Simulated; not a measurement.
**BeH2 (Im-3m) at 2 levels of theory**

One geometry, relaxed with PBE; plane waves with PAW potentials, scalar-relativistic. No spin polarisation. Gaps are the least over mesh and band path; pressure is positive in compression.

```xyz
18
Lattice="-3.8585 3.8585 3.8585 3.8585 -3.8585 3.8585 3.8585 3.8585 -3.8585" Properties=species:S:1:pos:R:3 pbc="T T T"
Be    1.9292    0.0000    3.8585
Be    0.0000    3.8585    1.9292
Be    0.0000    1.9292    3.8585
Be    1.9292    3.8585    0.0000
Be    3.8585    0.0000    1.9292
Be    3.8585    1.9292    0.0000
H    -1.2250    3.8585    1.2250
H     1.2250    1.2250    3.8585
H     2.6334    0.0000    2.6334
H     1.2250   -1.2250    3.8585
H     0.0000    2.6334    2.6334
H     1.2250    3.8585    1.2250
H     3.8585    1.2250   -1.2250
H    -1.2250    1.2250    3.8585
H     3.8585   -1.2250    1.2250
H     1.2250    3.8585   -1.2250
H     2.6334    2.6334    0.0000
H     3.8585    1.2250    1.2250
```

```csv
level,cutoff (eV),k mesh,gap (eV),pressure (GPa)
PBE,420,4×4×4,5.80,0.0
```

Question: What comes out on the same cell with r2SCAN?

Answer:
| level | cutoff (eV) | k mesh | gap (eV) | pressure (GPa) |
| --- | --- | --- | --- | --- |
| r2SCAN | 500 | 4×4×4 | 6.30 | -0.4 |

The cell was found from a structure generator's guess, not taken from experiment.

Wall-clock times with 18 atoms in the input, where recorded: PBE cell relaxation, 14 s; PBE single point, 37 s; r2SCAN single point, 67 s. They ran on one thread of Arm Neoverse V1. The times give a sense of scale, and aren't a controlled comparison. The hosts were shared with other jobs. The program was a development build.
